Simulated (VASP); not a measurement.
# Si9H in VASP: relaxation of the atoms with PBE

Aim: the relaxation of the atoms of Si9H with PBE.

Program: VASP 6.6.1. These are calculated values, not measurements. Logs are shortened: lines on timing, memory, paths and dates and some standing lists are left out, and cuts for length are marked.

### Step 1. The slab as given

The cell holds a slab with vacuum, 20 atoms: a = 3.840 Å, b = 3.840 Å, c = 42.872 Å, α = 90.00°, β = 90.00°, γ = 120.00°.

### Step 2. Relaxation of the atoms, PBE

INCAR

```
PREC = Accurate
ENCUT = 400
EDIFF = 1E-7
ISMEAR = 0
SIGMA = 0.05
LREAL = F
LASPH = T
NELM = 100
ALGO = Normal
ISIF = 2
LWAVE = F
LCHARG = F
GGA = PE
IBRION = 2
NSW = 40
EDIFFG = -0.01
```

KPOINTS

```
regular mesh
0
Gamma
  6 6 1
```

POSCAR

```
Si9H
1.0
    3.8400000000      0.0000000000      0.0000000000
   -1.9200000000      3.3255375505      0.0000000000
    0.0000000000      0.0000000000     42.8720000000
Si H
18 2
Direct
    0.0000000000      0.0000000000      0.1982646016
    0.3333333333      0.6666666667      0.2165515954
    0.3333333333      0.6666666667      0.2714125770
    0.6666666667      0.3333333333      0.2896995708
    0.6666666667      0.3333333333      0.3445605523
    0.0000000000      0.0000000000      0.3628475462
    0.0000000000      0.0000000000      0.4177085277
    0.3333333333      0.6666666667      0.4359955216
    0.3333333333      0.6666666667      0.4908565031
    0.6666666667      0.3333333333      0.5091434969
    0.6666666667      0.3333333333      0.5640044784
    0.0000000000      0.0000000000      0.5822914723
    0.0000000000      0.0000000000      0.6371524538
    0.3333333333      0.6666666667      0.6554394477
    0.3333333333      0.6666666667      0.7103004292
    0.6666666667      0.3333333333      0.7285874230
    0.6666666667      0.3333333333      0.7834484046
    0.0000000000      0.0000000000      0.8017353984
    0.0000000000      0.0000000000      0.8367232693
    0.0000000000      0.0000000000      0.1632767307
```

Potentials or basis: VASP PAW PBE potentials, release 64 (Si, H).

Started as:

```
$ cat potpaw_PBE.64/Si/POTCAR potpaw_PBE.64/H/POTCAR > POTCAR
$ mpirun -np 1 vasp_std > vasp.out
```

OUTCAR:

```text
PREC = Accurate
   ENCUT = 400
   EDIFF = 1E-7
   ISMEAR = 0
   LREAL = F
   LASPH = T
   NELM = 100
   ISIF = 2
   GGA = PE
   IBRION = 2
   NSW = 40
   EDIFFG = -0.01

 ion  position               nearest neighbor table
   1  0.000  0.000  0.198-  20 1.50   2 2.35   2 2.35   2 2.35
   2  0.333  0.667  0.217-   1 2.35   1 2.35   1 2.35   3 2.35
   3  0.333  0.667  0.271-   4 2.35   4 2.35   4 2.35   2 2.35
   4  0.667  0.333  0.290-   3 2.35   3 2.35   3 2.35   5 2.35
   5  0.667  0.333  0.345-   6 2.35   6 2.35   6 2.35   4 2.35
   6  0.000  0.000  0.363-   5 2.35   5 2.35   5 2.35   7 2.35
[... 10 lines left out ...]
  17  0.667  0.333  0.783-  18 2.35  18 2.35  18 2.35  16 2.35
  18  0.000  0.000  0.802-  19 1.50  17 2.35  17 2.35  17 2.35
  19  0.000  0.000  0.837-  18 1.50
  20  0.000  0.000  0.163-   1 1.50

  LATTYP: Found a hexagonal cell.
 ALAT       =     3.8400000000
 C/A-ratio  =    11.1645833333

  Lattice vectors:

 A1 = (   3.8400000000,   0.0000000000,   0.0000000000)
 A2 = (  -1.9200000000,   3.3255375505,   0.0000000000)
 A3 = (   0.0000000000,   0.0000000000,  42.8720000000)

Analysis of symmetry for initial positions (statically):
=====================================================================
 Subroutine PRICEL returns:
 Original cell was already a primitive cell.

 Routine SETGRP: Setting up the symmetry group for a
 hexagonal supercell.

 Subroutine GETGRP returns: Found 12 space group operations
 (whereof 12 operations were pure point group operations)
 out of a pool of 24 trial point group operations.

The static configuration has the point symmetry D_3d.

Analysis of symmetry for dynamics (positions and initial velocities):
=====================================================================
 Subroutine PRICEL returns:
 Original cell was already a primitive cell.

 Routine SETGRP: Setting up the symmetry group for a
 hexagonal supercell.

 Subroutine GETGRP returns: Found 12 space group operations
 (whereof 12 operations were pure point group operations)
 out of a pool of 24 trial point group operations.

The dynamic configuration has the point symmetry D_3d.

 Subroutine INISYM returns: Found 12 space group operations
 (whereof 12 operations are pure point group operations),
 and found     1 'primitive' translations

----------------------------------------------------------------------------------------

                                     Primitive cell

  volume of cell :     547.4782

  direct lattice vectors                    reciprocal lattice vectors
     3.840000000  0.000000000  0.000000000     0.260416667  0.150351633  0.000000000
    -1.920000000  3.325537550  0.000000000     0.000000000  0.300703265  0.000000000
     0.000000000  0.000000000 42.872000000     0.000000000  0.000000000  0.023325247

  length of vectors
     3.840000000  3.840000000 42.872000000     0.300703265  0.300703265  0.023325247

  position of ions in fractional coordinates (direct lattice)
     0.000000000  0.000000000  0.198264602
     0.333333333  0.666666667  0.216551595
     0.333333333  0.666666667  0.271412577
     0.666666667  0.333333333  0.289699571
     0.666666667  0.333333333  0.344560552
     0.000000000  0.000000000  0.362847546
[... 12 lines left out ...]
     0.000000000  0.000000000  0.836723269
     0.000000000  0.000000000  0.163276731

  ion indices of the primitive-cell ions
   primitive index   ion index
                 1           1
                 2           2
                 3           3
                 4           4
                 5           5
                 6           6
[... 12 lines left out ...]
                19          19
                20          20

----------------------------------------------------------------------------------------

 KPOINTS: regular mesh

Automatic generation of k-mesh.
 Grid dimensions read from file:
 generate k-points for:    6    6    1

 Generating k-lattice:

  Cartesian coordinates                     Fractional coordinates (reciprocal lattice)
     0.043402778  0.025058605  0.000000000     0.166666667  0.000000000  0.000000000
     0.000000000  0.050117211  0.000000000     0.000000000  0.166666667  0.000000000
     0.000000000  0.000000000  0.023325247     0.000000000  0.000000000  1.000000000

  Length of vectors
     0.050117211  0.050117211  0.023325247

  Shift w.r.t. Gamma in fractional coordinates (k-lattice)
     0.000000000  0.000000000  0.000000000

 Subroutine IBZKPT returns following result:
 ===========================================

 Found      7 irreducible k-points:

 Following reciprocal coordinates:
            Coordinates               Weight
  0.000000  0.000000  0.000000      1.000000
  0.166667  0.000000  0.000000      6.000000
  0.333333  0.000000  0.000000      6.000000
  0.500000  0.000000  0.000000      3.000000
  0.166667  0.166667  0.000000      6.000000
  0.333333  0.166667  0.000000     12.000000
  0.333333  0.333333  0.000000      2.000000
   k-points           NKPTS =      7   k-points in BZ     NKDIM =      7   number of bands    NBANDS=     48
   number of dos      NEDOS =    301   number of ions     NIONS =     20
   total plane-waves  NPLWV = 219520
   dimension x,y,z NGX =    28 NGY =   28 NGZ =  280
   dimension x,y,z NGXF=    56 NGYF=   56 NGZF=  560
   ions per type =              18   2
   NGX,Y,Z   is equivalent  to a cutoff of  12.12, 12.12, 10.86 a.u.
   NGXF,Y,Z  is equivalent  to a cutoff of  24.24, 24.24, 21.72 a.u.
 SYSTEM =  unknown system
   PREC   = accura    normal or accurate (medium, high low for compatibility)
   ISTART =      0    job   : 0-new  1-cont  2-samecut
   ICHARG =      2    charge: 1-file 2-atom 10-const
   ISPIN  =      1    spin polarized calculation?
   LNONCOLLINEAR =      F non collinear calculations
   LSORBIT =      F    spin-orbit coupling
   LASPH  =      T    aspherical Exc in radial PAW
   ENCUT  =  400.0 eV  29.40 Ry    5.42 a.u.   6.26  6.26 69.91*2*pi/ulx,y,z
   NELM   =    100;   NELMIN=  2; NELMDL= -5     # of ELM steps
   EDIFF  = 0.1E-06   stopping-criterion for ELM
   LREAL  =      F    real-space projection
   EDIFFG = -.1E-01   stopping-criterion for IOM
   NSW    =     40    number of steps for IOM
   IBRION =      2    ionic relax: 0-MD 1-quasi-New 2-CG
   NFREE  =      1    steps in history (QN), initial steepest desc. (CG)
   ISIF   =      2    stress and relaxation
   ISYM   =      2    0-nonsym 1-usesym 2-fastsym
   POTIM  = 0.5000    time-step for ionic-motion
   TEBEG  =    0.0;   TEEND  =   0.0 temperature during run
   PSTRESS=    0.0 pullay stress
   NELECT =      74.0000    total number of electrons
   NUPDOWN=      -1.0000    fix difference up-down
   EMIN   =  10.00;   EMAX   =-10.00  energy-range for DOS
   EFERMI =   0.00;   METHOD = LEGACY
   ISMEAR =     0;   SIGMA  =   0.05  broadening in eV -4-tet -1-fermi 0-gaus
   EFERMI_NEDOS =   21; number of points for ismear=-14 and -15
   IALGO  =     38    algorithm
   IMIX   =      4    mixing-type and parameters
     AMIX     =   0.40;   BMIX     =  1.00
     AMIX_MAG =   1.60;   BMIX_MAG =  1.00
  volume/ion in A,a.u.               =      27.37       184.73
  Fermi-wavevector in a.u.,A,eV,Ry     =   0.840162  1.587676  9.603978  0.705872
  Thomas-Fermi vector in A             =   1.954499
   LORBIT       =      0    0 simple, 1 ext, 2 COOP (PROOUT), +10 PAW based schemes
   GGA     = PE    functional components
   LHFCALC =     F    Hartree Fock is set to
   AEXX    =    0.0000 exact exchange contribution
   IVDW    =     0    specifies the selected vdW correction
   LEPSILON=     F    determine dielectric tensor
   LRPA    =     F    only Hartree local field effects (RPA)
 conjugate gradient relaxation of ions
 non-spin polarized calculation
 Gauss-broadening in eV      SIGMA  =   0.05
  energy-cutoff  :      400.00
  volume of cell :      547.48
 maximum number of plane-waves:     10027
 NGX is ok and might be reduce to    28
   NGX = 13   NGY = 13   NGZ =139

--------------------------------------- Ionic step        1  -------------------------------------------

 number of electron      74.0000003 magnetization

 Free energy of the ion-electron system (eV)
  ---------------------------------------------------
  ext. energy  EPLUGINS =         0.00000000
  ---------------------------------------------------
  free energy    TOTEN  =      -104.08481173 eV

  energy without entropy =     -104.08481173  energy(sigma->0) =     -104.08481173

------------------------ aborting loop because EDIFF is reached ----------------------------------------

  FORCE on cell =-STRESS in cart. coord.  units (eV):
  Direction    XX          YY          ZZ          XY          YZ          ZX
  --------------------------------------------------------------------------------------
  -------------------------------------------------------------------------------------
  Total        4.3979389      4.3979389      3.0813976      0.0000000      0.0000000      0.0000000
  in kB       12.8704269     12.8704269      9.0176111      0.0000000      0.0000000      0.0000000
  external PRESSURE =      11.5861550 kB  Pullay stress =       0.0000000 kB
[... 143 lines left out ...]
  FREE ENERGIE OF THE ION-ELECTRON SYSTEM (eV)
  ---------------------------------------------------
  free  energy   TOTEN  =      -104.0870845434 eV

  energy  without entropy=     -104.0870845434  energy(sigma->0) =     -104.08708454

[... ionic steps 4 to 19 ...]

--------------------------------------- Ionic step       20  -------------------------------------------

 number of electron      74.0000000 magnetization

------------------------ aborting loop because EDIFF is reached ----------------------------------------

  FORCE on cell =-STRESS in cart. coord.  units (eV):
  Direction    XX          YY          ZZ          XY          YZ          ZX
  --------------------------------------------------------------------------------------
  -------------------------------------------------------------------------------------
  Total        3.9226103      3.9226103     -0.0562140     -0.0000000      0.0000000      0.0000000
  in kB       11.4793928     11.4793928     -0.1645084     -0.0000000      0.0000000      0.0000000
  external PRESSURE =       7.5980924 kB  Pullay stress =       0.0000000 kB
[... 93 lines left out ...]
  energy  without entropy=     -104.0997616809  energy(sigma->0) =     -104.09976168

--------------------------------------- Ionic step       22  -------------------------------------------

 number of electron      74.0000000 magnetization

 Free energy of the ion-electron system (eV)
  ---------------------------------------------------
  ext. energy  EPLUGINS =         0.00000000
  ---------------------------------------------------
  free energy    TOTEN  =      -104.09978915 eV

  energy without entropy =     -104.09978915  energy(sigma->0) =     -104.09978915

 E-fermi :   2.5373     XC(G=0):  -6.6703

 val. band max:        2.3036245638   @ k =   0.0000   0.0000   0.0000
 cond. band min:       3.1092008384   @ k =   0.5000   0.0000   0.0000
 fundamental gap:      0.8055762746
 Fermi energy:         2.5373256999

 k-point     1 :       0.0000    0.0000    0.0000
  band No.  band energies     occupation
      1      -9.5486      2.00000
      2      -9.4495      2.00000
      3      -9.2855      2.00000
      4      -9.0606      2.00000
      5      -8.7755      2.00000
      6      -8.4431      2.00000
[... 393 lines left out ...]
  FREE ENERGIE OF THE ION-ELECTRON SYSTEM (eV)
  ---------------------------------------------------
  free  energy   TOTEN  =      -104.0997891463 eV

  energy  without entropy=     -104.0997891463  energy(sigma->0) =     -104.09978915

 reached required accuracy - stopping structural energy minimisation
```

Wall time 28 min (1 thread of Intel Xeon 6975P-C (Granite Rapids), shared host); peak memory 0.57 GiB.

What came out:

* Free energy: -104.0998 eV
* Energy gained by relaxing: 0.7 meV/atom
* Ionic steps: 22
* Largest force after relaxing: 0.007 eV/Å
* Band gap on the k mesh: 0.81 eV, indirect (least direct gap 1.63 eV)

Forces on the atoms (eV/Å):
```
Si   0.000  0.000  0.006
Si   0.000  0.000 -0.002
Si   0.000  0.000 -0.005
Si   0.000  0.000 -0.007
Si   0.000  0.000 -0.004
Si   0.000  0.000  0.001
Si   0.000  0.000 -0.005
Si   0.000  0.000  0.006
Si   0.000  0.000  0.003
Si   0.000  0.000 -0.003
Si   0.000  0.000 -0.006
Si   0.000  0.000  0.005
Si   0.000  0.000 -0.001
Si   0.000  0.000  0.004
Si   0.000  0.000  0.007
Si   0.000  0.000  0.005
Si   0.000  0.000  0.002
Si   0.000  0.000 -0.006
H    0.000  0.000  0.000
H    0.000  0.000  0.000
```

Step by step:
| step | energy change (eV) | largest force (eV/Å) | pressure (GPa) |
| --- | --- | --- | --- |
| 1 | 0.0000 | 0.1823 | 1.16 |
| 2 | -0.0021 | 0.1209 | 1.14 |
| 3 | -0.0023 | 0.0643 | 1.14 |
| 4 | -0.0032 | 0.0513 | 1.15 |
| 5 | -0.0036 | 0.0444 | 1.16 |
| 6 | -0.0042 | 0.0373 | 1.16 |
| 7 | -0.0047 | 0.0560 | 1.14 |
| 8 | -0.0051 | 0.0505 | 1.13 |
| 9 | -0.0060 | 0.0391 | 1.12 |
| 10 | -0.0071 | 0.0594 | 1.09 |
| 11 | -0.0070 | 0.1410 | 1.02 |
| 12 | -0.0075 | 0.0980 | 1.05 |
| 13 | -0.0081 | 0.0852 | 1.04 |
| 14 | -0.0097 | 0.0590 | 1.00 |
| 15 | -0.0112 | 0.0915 | 0.92 |
| 16 | -0.0128 | 0.0557 | 0.88 |
| 17 | -0.0140 | 0.0525 | 0.82 |
| 18 | -0.0148 | 0.0265 | 0.78 |
| 19 | -0.0148 | 0.0291 | 0.77 |
| 20 | -0.0149 | 0.0211 | 0.76 |
| 21 | -0.0149 | 0.0118 | 0.76 |
| 22 | -0.0150 | 0.0066 | 0.77 |

Final structure:
```xyz
20
Lattice="3.8400 0.0000 0.0000 -1.9200 3.3255 0.0000 0.0000 0.0000 42.8720" Properties=species:S:1:pos:R:3 pbc="T T T"
Si   -1.9200    3.3255    8.4150
Si    0.0000    2.2170    9.1870
Si    0.0000    2.2170   11.5503
Si    1.9200    1.1085   12.3489
Si    1.9200    1.1085   14.7136
Si    1.9200    3.3255   15.5104
Si    3.8400    0.0000   17.8756
Si    0.0000    2.2170   18.6719
Si    0.0000    2.2170   21.0372
Si    1.9200    1.1085   21.8348
Si    1.9200    1.1085   24.2001
Si    0.0000    0.0000   24.9964
Si    0.0000    0.0000   27.3616
Si    0.0000    2.2170   28.1584
Si    0.0000    2.2170   30.5231
Si    1.9200    1.1085   31.3217
Si    1.9200    1.1085   33.6850
Si    0.0000    0.0000   34.4570
H     3.8400    0.0000   35.9614
H     3.8400    0.0000    6.9106
```
